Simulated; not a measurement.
**AcI3 (ReO3 type): other levels of theory at one geometry**

How much do the gap and the pressure of AcI3 (ReO3 type) depend on the functional? The cell was built by placing the elements on the sites of a structure type; the runs don't test whether it is the stable form.

Program: an electronic-structure code. Level of theory: DFT at several levels, plane waves, PAW. These are calculated values, not measurements.

2 further runs of the same task are left out: 2 that didn't finish.

### Step 1. Starting point

It takes space group Pm-3m (No. 221, cubic). Conventional cell: a = 6.510 Å, b = 6.510 Å, c = 6.510 Å, α = 90.00°, β = 90.00°, γ = 90.00°. Around Ac (site symmetry m-3m) lie 6 I at 3.26 Å. I (site symmetry 4/mmm) is surrounded by 2 Ac at 3.26 Å.

Coordinates:

```xyz
4
Lattice="6.5105 0.0000 0.0000 0.0000 6.5105 0.0000 0.0000 0.0000 6.5105" Properties=species:S:1:pos:R:3 pbc="T T T"
Ac    0.0000    0.0000    0.0000
I     3.2552    0.0000    0.0000
I     0.0000    0.0000    3.2552
I     0.0000    3.2552    0.0000
```

This cell comes from an earlier session at PBE: 68.988 Å³/atom at 0.01 GPa, on a 6×6×6 mesh, mesh gap 3.03 eV.

Levels to run: r²SCAN; PBEsol; LDA. Hardware: 2 threads of an x86-64 CPU, shared host.

### Step 2. r²SCAN

input.yaml

```yaml
crystal:
  lattice:
    - [6.51045917, 0.0, 0.0]
    - [0.0, 6.51045917, 0.0]
    - [0.0, 0.0, 6.51045917]
  atoms:
    - { symbol: Ac, position: [0.0, 0.0, 0.0] }
    - { symbol: I, position: [0.5, 0.0, 0.0] }
    - { symbol: I, position: [0.0, 0.0, 0.5] }
    - { symbol: I, position: [0.0, 0.5, 0.0] }
basis:
  ecutwfc: 600
  ecutrho_ratio: 5
kpoints:
  mp_grid: { grid: [6, 6, 6] }
hamiltonian:
  xc: r2scan
scf:
  occupations: { method: gaussian, width: 0.05 }
output:
  forces: true
  stress: true
  eigenvalues: true
  populations: true
  hubbard: { sites: [{ species: Ac, l: f }] }
```

Output (excerpt; [...] marks lines left out):

```text
Warning: RAYON_NUM_THREADS=2 ignored (pool sized by the plan → 2); use --threads N
Ac: projections on atomic orbitals take those of the free atom [Xe 4f14] 5d10 5f0 6s2 6p6 6d1 7s2, of charge +0.00 (hamiltonian.pseudopotentials.projection_atoms); the dataset's partial waves leave at most 8.6e-6 of an orbital's norm unspanned inside its sphere
[...]
Pseudopotentials: kind: paw
Pseudopotential: Ac, paw, valence charge 21, recommended cutoff 590 eV (normal), Ac.paw
Pseudopotential: I, paw, valence charge 17, recommended cutoff 500 eV (meta_gga), I.paw
Functional definition: r2SCAN
[...]
Crystal: 4 atoms, lattice volume = 275.953 Å³
Basis set: ecut = 600 eV, 9171 PW (Γ), exchange–correlation on 240×240×240 points (64 copies of the dense FFT grid, shifted against one another)
Bands: 44, of which v1, the nominal top of the filled ones, is band 36 counted from 1 (35 counted from 0)
Symmetry: 48 space group operations
Space group: Pm-3m (ITA 221), of the structure as read, at distance tolerance 6.5e-5 Å
k-points: 20 of 216
[...]
SCF iter   1: F=—  HF=-38638.114703 eV  |F-HF|=—  |Δ(HF+E_count)|=         —  Δρ=5.31e-2  dr2=2.26e1  dr2_τ=2.66e-1  ethr=3.10e-3  ⟨swp⟩=15.8  Hψ=5745  notcnv=0
[...]
SCF iter  10: F=-38633.566640 eV  HF=-38633.566640 eV  |F-HF|=6.92e-8  |Δ(HF+E_count)|=   2.84e-6  Δρ=1.24e-6  dr2=4.72e-9  dr2_τ=1.28e-10  ethr=1.39e-10  ⟨swp⟩=20.4  Hψ=6090  notcnv=0
[...]
SCF converged after 10 iterations
Free energy (F): -38633.566640 eV
[...]
E sigma→0 (E₀):  -38633.566640 eV
Fermi energy:    2.701871 eV
[...]
--- Forces (eV/Å), atoms counted from 1 ---
  atom   1  Ac    -0.00000000     0.00000000    -0.00000000
  atom   2  I     -0.00000000    -0.00000000    -0.00000000
  atom   3  I      0.00000000     0.00000000     0.00000000
  atom   4  I      0.00000000    -0.00000000     0.00000000
[...]
--- Stress (GPa, compression-positive) ---
       -0.023652       0.000000       0.000000
        0.000000      -0.023652       0.000000
        0.000000       0.000000      -0.023652
  P = ⅓ Tr σ = -0.0237 GPa (-0.237 kbar)
--- Band table (eV; the first three rows and the last of 20) ---
[...]
--- Löwdin populations: 4 sites ---
  site symbol       q [e]
     0     Ac     20.6000
     1      I     17.1097
     2      I     17.1097
     3      I     17.1097
  spilling = 0.000985 (of n_electrons = 72.000000)
--- Occupation matrices: 1 shell (Löwdin-built; ε = 2.00e-2, provisional) ---
  Ac0 f_5F: site group Oh (m-3m)
  Ac0 f_5F -      Tr n = 0.2414  λ = 0.000 0.030 0.030 0.030 0.050 0.050 0.050  [xyz 1.00 (A2u 1.00) A2u(1.00) | 6× z3 0.17 (T1u 0.50) T1u(0.50)]
  Tr n, λ and their labels are of the run-group-symmetrised matrices; stabiliser: 96 of 96 elements of G0×{1,Θ} (closed), max defect 2.2e-16 at τ = 4.2e-3
```

Run time: 30 s. Hardware: 2 threads of an x86-64 CPU, shared host; peak memory 2 GiB.

This gives: volume 68.988 Å³/atom, pressure -0.02 GPa, gap on the mesh 3.49 eV.

### Step 3. PBEsol

Edit input.yaml of step 2 so:

```diff
@@ -16,3 +16,3 @@
 hamiltonian:
-  xc: r2scan
+  xc: pbesol
 scf:
```

Output (excerpt; [...] marks lines left out):

```text
Warning: RAYON_NUM_THREADS=2 ignored (pool sized by the plan → 2); use --threads N
Ac: projections on atomic orbitals take those of the free atom [Xe 4f14] 5d10 5f0 6s2 6p6 6d1 7s2, of charge +0.00 (hamiltonian.pseudopotentials.projection_atoms); the dataset's partial waves leave at most 8.6e-6 of an orbital's norm unspanned inside its sphere
[...]
[... 2 set-up lines as earlier in the session ...]
Pseudopotential: I, paw, valence charge 17, recommended cutoff 420 eV (normal), I.paw
Functional definition: PBEsol
[...]
Crystal: 4 atoms, lattice volume = 275.953 Å³
Basis set: ecut = 600 eV, 9171 PW (Γ), exchange–correlation on 120×120×120 points (8 copies of the dense FFT grid, shifted against one another)
Bands: 44, of which v1, the nominal top of the filled ones, is band 36 counted from 1 (35 counted from 0)
[... 1 set-up line as earlier in the session ...]
[...]
  atom   2  I      0.00000000    -0.00000000    -0.00000000
  atom   3  I      0.00000000    -0.00000000    -0.00000000
  atom   4  I      0.00000000     0.00000000     0.00000000
[...]
--- Stress (GPa, compression-positive) ---
       -0.781354      -0.000000       0.000000
        0.000000      -0.781354       0.000000
        0.000000       0.000000      -0.781354
  P = ⅓ Tr σ = -0.7814 GPa (-7.814 kbar)
--- Band table (eV; the first three rows and the last of 20) ---
[...]
--- Löwdin populations: 4 sites ---
  site symbol       q [e]
     0     Ac     20.7349
     1      I     17.0630
     2      I     17.0630
     3      I     17.0630
  spilling = 0.001058 (of n_electrons = 72.000000)
--- Occupation matrices: 1 shell (Löwdin-built; ε = 2.00e-2, provisional) ---
  Ac0 f_5F: site group Oh (m-3m)
  Ac0 f_5F -      Tr n = 0.2484  λ = 0.000 0.032 0.032 0.032 0.051 0.051 0.051  [xyz 1.00 (A2u 1.00) A2u(1.00) | 6× z3 0.17 (T1u 0.50) T1u(0.50)]
  Tr n, λ and their labels are of the run-group-symmetrised matrices; stabiliser: 96 of 96 elements of G0×{1,Θ} (closed), max defect 2.3e-16 at τ = 4.2e-3
```

Wall time 21 s (2 threads of an x86-64 CPU, shared host); peak memory 1.3 GiB.

Read off: volume 68.988 Å³/atom, pressure -0.78 GPa, gap on the mesh 2.95 eV.

### Step 4. LDA

Edit input.yaml of step 3 so:

```diff
@@ -16,3 +16,3 @@
 hamiltonian:
-  xc: pbesol
+  xc: lda
 scf:
```

Output (excerpt; [...] marks lines left out):

```text
Warning: RAYON_NUM_THREADS=2 ignored (pool sized by the plan → 2); use --threads N
Ac: projections on atomic orbitals take those of the free atom [Xe 4f14] 5d10 5f0 6s2 6p6 6d1 7s2, of charge +0.00 (hamiltonian.pseudopotentials.projection_atoms); the dataset's partial waves leave at most 8.6e-6 of an orbital's norm unspanned inside its sphere
[...]
[... 3 set-up lines as earlier in the session ...]
Functional definition: SPW92
[...]
Crystal: 4 atoms, lattice volume = 275.953 Å³
Basis set: ecut = 600 eV, 9171 PW (Γ)
Bands: 44, of which v1, the nominal top of the filled ones, is band 36 counted from 1 (35 counted from 0)
[... 2 set-up lines as earlier in the session ...]
k-points: 20 of 216
[...]
  atom   2  I      0.00000000    -0.00000000     0.00000000
  atom   3  I      0.00000000    -0.00000000     0.00000000
  atom   4  I      0.00000000     0.00000000     0.00000000
[...]
--- Stress (GPa, compression-positive) ---
       -1.335599      -0.000000       0.000000
        0.000000      -1.335599       0.000000
        0.000000       0.000000      -1.335599
  P = ⅓ Tr σ = -1.3356 GPa (-13.356 kbar)
--- Band table (eV; the first three rows and the last of 20) ---
[...]
--- Löwdin populations: 4 sites ---
  site symbol       q [e]
     0     Ac     20.7528
     1      I     17.0574
     2      I     17.0574
     3      I     17.0574
  spilling = 0.001044 (of n_electrons = 72.000000)
--- Occupation matrices: 1 shell (Löwdin-built; ε = 2.00e-2, provisional) ---
  Ac0 f_5F: site group Oh (m-3m)
  Ac0 f_5F -      Tr n = 0.2493  λ = 0.000 0.032 0.032 0.032 0.051 0.051 0.051  [xyz 1.00 (A2u 1.00) A2u(1.00) | 6× z3 0.17 (T1u 0.50) T1u(0.50)]
  Tr n, λ and their labels are of the run-group-symmetrised matrices; stabiliser: 96 of 96 elements of G0×{1,Θ} (closed), max defect 2.4e-16 at τ = 4.2e-3
```

Wall time 19 s (2 threads of an x86-64 CPU, shared host); peak memory 1.2 GiB.

In short: volume 68.988 Å³/atom, pressure -1.34 GPa, gap on the mesh 2.88 eV.

### Step 5. The ladder

| level | mesh | gap on the mesh (eV) | pressure (GPa) | time |
| --- | --- | --- | --- | --- |
| PBE | 6×6×6 | 3.03 | 0.0 | 66 s* |
| LDA | 6×6×6 | 2.88 | -1.3 | 19 s |
| PBEsol | 6×6×6 | 2.95 | -0.8 | 21 s |
| r²SCAN | 6×6×6 | 3.49 | 0.0 | 30 s |

Times are on 2 threads of an x86-64 CPU, shared host. * Includes bands or densities of states.

The pressure runs from -1.3 GPa (LDA) to 0.0 GPa (PBE); a negative pressure means that level wants a smaller cell, a positive one a larger cell. The gap is widest with r²SCAN (3.49 eV) and narrowest with LDA (2.88 eV). No level here includes spin–orbit coupling. Total energies of different levels have different zeros and can't be compared.
